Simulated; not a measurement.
## A relaxed cell of CdInS2 against its rivals

Atoms and cell were relaxed at zero pressure (12.1 % in volume from the start). The relaxed cell:

```
Cd In S
1.0
     1.93837    3.35736    0.00000
    -1.93837    3.35736    0.00000
     0.00000    0.00000    6.80314
Cd In S
1 1 2
Direct
  0.00000 0.00000 0.00000
  0.00000 0.00000 0.50000
  0.33333 0.33333 0.24155
  0.66667 0.66667 0.75845
```

Space group P-3m1 (No. 164); conventional cell a = 3.877 Å, b = 3.877 Å, c = 6.803 Å, α = 90.00°, β = 90.00°, γ = 120.00°.

Method: PBE, PAW datasets, plane waves to 420 eV, 9×9×5 Γ-centred mesh, fermi-dirac occupations of width 0.136 eV. Spin: none; no U, no spin-orbit coupling.

What is its formation energy?

-0.396 eV an atom at 0 K against the elements' lowest computed crystals and the free molecules of gases, with no empirical correction.

Does it lie on the convex hull?

Among the phases that we computed and relaxed alike, the lowest mixture with other formulas is 50 % CdS + 50 % InS (shares of atoms). The cell lies 190 meV an atom above it, so it would gain by splitting into them.

The start was: a known structure type with other elements put in, at an estimated volume. An invented cell need not be a known compound.

Caveats: an odd electron count without spin, so a state with a moment may lie lower; differences under 20 meV an atom lie within the error of meshes and cutoff; the relaxation keeps the start's symmetry, so a distorted cell may lie lower; a metal without spin among anions, where moments or a distortion may lower the energy.

Cost: the run behind this (4 atoms in its input) needed 28 s of wall time on 2 threads of AMD EPYC 7R43 (Zen 3), with a peak memory of 0.51 GiB. The command was `dft run input.yaml --threads 2 --pin off --max-ram 2560MiB --backend cpu --events-out ev --progress --plain --runs-dir out`. The host was shared with other jobs. The program was a development build.
